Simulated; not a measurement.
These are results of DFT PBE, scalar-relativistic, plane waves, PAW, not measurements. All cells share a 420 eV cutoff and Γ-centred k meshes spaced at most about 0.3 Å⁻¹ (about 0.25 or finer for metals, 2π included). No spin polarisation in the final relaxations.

Temperature and zero-point effects are left out. All come from trial cells, and lower structures may exist.

Question: Order these relaxed structures of CsGa3 by energy, lowest first, with the energy over the lowest of them.
A.

```cif
data_structure
_symmetry_space_group_name_H-M 'Cmmm'
_symmetry_Int_Tables_number 65
_cell_length_a 7.1282
_cell_length_b 9.1340
_cell_length_c 4.3169
_cell_angle_alpha 90.000
_cell_angle_beta 90.000
_cell_angle_gamma 90.000
_cell_volume 281.07
loop_
_atom_site_label
_atom_site_type_symbol
_atom_site_symmetry_multiplicity
_atom_site_Wyckoff_symbol
_atom_site_fract_x
_atom_site_fract_y
_atom_site_fract_z
_atom_site_occupancy
Cs1 Cs 2 b 0.50000 0.00000 0.00000 1
Ga1 Ga 4 j 0.50000 0.65885 0.50000 1
Ga2 Ga 2 a 0.00000 0.00000 0.00000 1
```

B.

```cif
data_structure
_symmetry_space_group_name_H-M 'Pmmm'
_symmetry_Int_Tables_number 47
_cell_length_a 4.2744
_cell_length_b 5.3105
_cell_length_c 6.2495
_cell_angle_alpha 90.000
_cell_angle_beta 90.000
_cell_angle_gamma 90.000
_cell_volume 141.86
loop_
_atom_site_label
_atom_site_type_symbol
_atom_site_symmetry_multiplicity
_atom_site_Wyckoff_symbol
_atom_site_fract_x
_atom_site_fract_y
_atom_site_fract_z
_atom_site_occupancy
Cs1 Cs 1 a 0.00000 0.00000 0.00000 1
Ga1 Ga 2 p 0.50000 0.75886 0.50000 1
Ga2 Ga 1 g 0.00000 0.50000 0.50000 1
```

Answer: B (0 meV/atom), A (125 meV/atom). Forms: B Pmmm; A Cmmm. Counting all near atoms (those within 1.25 times the shortest distance at each site; a plus sign parts nearer from farther groups; a slash parts the counts of unlike sites): B has Cs 14, Ga 4; A has Cs 6+10, Ga 2+1/4.

Cells relaxed within their symmetry can be saddle points. The Pmmm cell of CsGa3 came from shaking the Cmmm one. The part of the Crystallography Open Database at hand lists CsGa3 in space group No. 119, which no cell shown has. Some structure types and database cells were kept out of the candidates from the start, so a known form may be missing.

Cost: of two of the runs behind this (PBE cell relaxation; inputs of 4 atoms), the shorter took 1.7 min of wall time and the longer 11 min, on one thread of Intel Xeon 6975P-C (Granite Rapids). Launch command: `dft run input.yaml --threads 1 --pin off --max-ram 2560MiB --backend cpu --events-out ev --progress --plain --runs-dir out`. The hosts were shared with other jobs. The program was a development build.
